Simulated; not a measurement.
TlBr (rocksalt) at its r2SCAN geometry, run at 2 levels of theory. The cell comes from a prototype generator: it can be a known phase or a hypothetical one. Spin polarisation is off.

The PBE0 input:
```yaml
crystal:
  lattice:
    - [0.0, 3.3407209508, 3.3407209508]
    - [3.3407209508, 0.0, 3.3407209508]
    - [3.3407209508, 3.3407209508, 0.0]
  atoms:
    - { symbol: Tl, position: [0.0, 0.0, 0.0] }
    - { symbol: Br, position: [0.5, 0.5, 0.5] }
kpoints:
  mp_grid: { grid: [4, 4, 4] }
  band_path:
    path:
      - [0.0, 0.0, 0.0]
      - [0.5, 0.0, 0.5]
      - [0.625, 0.25, 0.625]
      - [0.375, 0.375, 0.75]
      - [0.5, 0.5, 0.5]
      - [0.5, 0.25, 0.75]
      - [0.0, 0.0, 0.5]
    npoints: 1
hamiltonian:
  xc: pbe0
scf:
  occupations: { method: fixed }
  n_extra_bands: 4
output:
  forces: true
  stress: true
  eigenvalues: true
```

Main results, then, where recorded, the levels near the gap in eV from the Fermi energy (columns number the bands from 0), one row a point of the path (Γ, X, U, K, L, W, L):
```
Crystal: 2 atoms, lattice volume = 74.568 Å³
Symmetry: 48 space group operations
Space group: Fm-3m (ITA 225)
```
```
Basis set: ecut = 420 eV, 1459 PW (Γ)
k-points: 8 of 64
hybrid outer 1: dexx = +6.918e-3 eV, tail = 2.22e-5 eV
hybrid outer 2: dexx = +4.419e-7 eV, tail = 8.60e-9 eV, Δε = 2.58e-3 eV
hybrid SCF converged: 2 outer / 9 inner (+2 warm-up)
Free energy (F): -14231.390134 eV
Fermi energy:    2.858872 eV
--- Stress (GPa, compression-positive) ---
        0.603835       0.000000       0.000000
        0.000000       0.603835       0.000000
        0.000000       0.000000       0.603835
  P = ⅓ Tr σ = 0.6038 GPa (6.038 kbar)
```
```tsv
band_5	band_6	band_7	band_8	band_9	band_10	band_11	band_12
-11.440	-4.358	-2.001	-2.001	-2.001	7.894	7.894	7.894
-11.325	-4.052	-3.437	-2.560	-2.560	6.779	7.265	7.609
-11.358	-4.793	-3.194	-2.296	-1.534	5.618	6.613	6.724
-11.358	-4.793	-3.194	-2.296	-1.534	5.618	6.613	6.724
-11.411	-5.629	-1.838	-1.838	0.000	3.516	5.644	5.644
-11.350	-4.710	-3.014	-3.014	-1.027	5.384	6.576	6.576
-11.411	-5.629	-1.838	-1.838	0.000	3.516	5.644	5.644
```

The PBE0 gap is direct at L: 3.52 eV.

Hartree-Fock. Against the first input these blocks differ (the band path and keys that only write files left aside):
```yaml
hamiltonian:
  xc: hf
```

```
Basis set: ecut = 420 eV, 1459 PW (Γ)
k-points: 8 of 64
hybrid outer 1: dexx = +3.432e-1 eV, tail = 2.76e-3 eV
hybrid outer 2: dexx = +2.641e-4 eV, tail = 1.26e-5 eV, Δε = 4.55e-2 eV
hybrid outer 3: dexx = +1.062e-6 eV, tail = 7.00e-8 eV, Δε = 1.64e-3 eV
hybrid SCF converged: 3 outer / 15 inner (+3 warm-up)
Free energy (F): -14057.174345 eV
Fermi energy:    1.564277 eV
--- Stress (GPa, compression-positive) ---
        4.376394       0.000000       0.000000
        0.000000       4.376394       0.000000
        0.000000       0.000000       4.376394
  P = ⅓ Tr σ = 4.3764 GPa (43.764 kbar)
```
```tsv
band_5	band_6	band_7	band_8	band_9	band_10	band_11	band_12
-15.471	-4.711	-3.208	-3.208	-3.208	13.077	13.077	13.077
-15.345	-4.818	-4.411	-3.833	-3.833	11.524	11.594	12.679
-15.389	-5.865	-4.536	-3.544	-2.008	10.166	11.293	11.597
-15.389	-5.865	-4.536	-3.544	-2.008	10.166	11.293	11.597
-15.448	-7.053	-3.053	-3.053	0.000	7.810	10.298	10.298
-15.379	-5.702	-4.338	-4.338	-1.550	10.058	11.213	11.213
-15.448	-7.053	-3.053	-3.053	0.000	7.810	10.298	10.298
```

Hartree-Fock gives a direct gap of 7.81 eV at L. The mean pressure is +4.4 GPa (compression positive), so Hartree-Fock would enlarge the cell's volume. The stress of a hybrid is loosely converged here.

Totals of different functionals can't be compared.

Spin-orbit coupling is left out; in compounds of Pb, Bi, Tl or Hg it can lower a gap by up to about 1 eV, split its edges or invert the bands.

The meshes of the hybrids are coarse, so their gaps aren't converged to the digits shown.

Cost: 5 timed runs behind this (inputs of 2 atoms) took 1.5 to 29 s of wall time each (median 7.7 s), on 2 threads of Arm Neoverse V1. For example: PBE band structure, 1.5 s; r2SCAN relaxation, 6.9 s; PBE relaxation, 7.7 s; PBE0 single point, 24 s. Launch command: `dft run input.yaml --threads 2 --pin off --max-ram 2211MiB --backend cpu --events-out ev --progress --plain --runs-dir out`. Each time covers all that its run computed. The hosts were shared, and the program was a development build.
